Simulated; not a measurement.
## Relaxing NaBe3As3

These are results of an electronic-structure code, DFT PBE, scalar-relativistic, plane waves, PAW, not measurements. Cutoff 420 eV, Γ-centred k mesh, Gaussian smearing, no spin polarisation in the final step.

NaBe3As3 was placed on the sites of a reported Ca3PCl3 cell (Pm-3m, No. 221), with Na in place of P, Be in place of Ca, As in place of Cl, at a guessed volume.

```xyz
7
Lattice="4.8166 0.0000 0.0000 0.0000 4.8166 0.0000 0.0000 0.0000 4.8166" Properties=species:S:1:pos:R:3 pbc="T T T"
Na    0.0000    0.0000    0.0000
Be    2.4083    0.0000    0.0000
Be    0.0000    2.4083    0.0000
Be    0.0000    0.0000    2.4083
As    0.0000    2.4083    2.4083
As    2.4083    0.0000    2.4083
As    2.4083    2.4083    0.0000
```

Cell and atoms relax at zero pressure; the relaxation can't lower the symmetry of the start.

Formation energies are uncorrected and refer to the elements' standard structures at the same level.

(1) What does it relax into?

(2) What are its volume, energy, density and gap?

Results:

(1) It keeps Pm-3m (No. 221). Conventional cell: a = 4.850 Å. Na has 6 Be at 2.43 Å; Be is coordinated by 2 Na at 2.43 Å and 4 As at 2.43 Å; around As lie 4 Be at 2.43 Å.

```
Na Be As
1.0
     4.85006    0.00000    0.00000
     0.00000    4.85006    0.00000
     0.00000    0.00000    4.85006
Na Be As
1 3 3
Direct
  0.00000 0.00000 0.00000
  0.50000 0.00000 0.00000
  0.00000 0.50000 0.00000
  0.00000 0.00000 0.50000
  0.00000 0.50000 0.50000
  0.50000 0.00000 0.50000
  0.50000 0.50000 0.00000
```

(2) The volume per atom is 16.30 Å³. The density is 4.00 g/cm³ and the energy over the elements is 0.66 eV/atom. The gap on the 8×8×8 mesh is 0 eV (a metal).

The final run used a 8×8×8 mesh on its 7-atom cell and 0.10 eV smearing. For metals, differences of a few meV/atom aren't resolved. Symmetry constrained the relaxation, so the result can be a saddle point.

Cost: 2 runs of about 0.66 core-minutes in all, on Arm Neoverse V1 (shared hosts).